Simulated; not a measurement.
# Structure optimisation: strontium, bcc

The calculation used DFT, RPBE, plane waves (420 eV) with PAW, scalar-relativistic. The PAW files were generated under PBE, with cores re-solved for the functional.

k-point mesh 9×9×9, Fermi-Dirac smearing 0.1 eV, no spin polarisation. Cell and atoms relax.

Starting structure:

```yaml
crystal:
  lattice:
    - [-2.41471, 2.41471, 2.41471]
    - [2.41471, -2.41471, 2.41471]
    - [2.41471, 2.41471, -2.41471]
  atoms:
    - { symbol: Sr, position: [0.00000, 0.00000, 0.00000] }
```

Q: What cell does the relaxation end in?

A: Im-3m with a = 4.875 Å; 57.92 Å³ per atom against 56.32 at the start (2.8 %).

Q: How much energy does the relaxation gain?

A: 1.6 meV per atom.

Timing: the RPBE relaxation behind this took 2.5 s on 2 threads (processor not recorded). The program was a development build.
